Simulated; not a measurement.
A crystal relaxed with r2SCAN has space group Imm2 (No. 44) and a = 3.770 Å, b = 11.425 Å, c = 5.464 Å.

```
atom  site       x       y       z
  Xx    2a  0.0000  0.0000  0.0065
  As    2b  0.5000  0.0000  0.7950
  Al    4d  0.5000  0.1630  0.5007
  As    4d  0.0000  0.1506  0.2236
```

r2SCAN gives an indirect gap of 1.08 eV, from Γ to X; the least direct gap is 1.42 eV at X. With HSE06 the valence top lies at Γ and the conduction bottom at X, 1.42 eV higher; the smallest vertical gap, at X, is 1.78 eV. Meshes: r2SCAN 8×8×8, HSE06 6×6×6.

Task: Which element is Xx?
A. Ga
B. B
C. In
D. Tl

Result: B. Xx is B: Al2BAs3 as one 6-atom ordering (Imm2) on the zincblende lattice. B is surrounded by 4 As at 2.09–2.21 Å; As is surrounded by 2 B at 2.21 Å and 2 Al at 2.46 Å; Al is surrounded by 4 As at 2.42–2.46 Å; As is surrounded by 1 B at 2.09 Å and 3 Al at 2.42–2.45 Å.

No spin polarisation. The prototype was imposed, so other structures may be more stable.

Spin-orbit coupling is left out.

Cost: 6 timed runs behind this (inputs of 6 atoms) took 14 s to 5 min of wall time each (median 63 s), on 4 threads of Arm Neoverse V2. The hosts were shared with other jobs. The program was a development build.
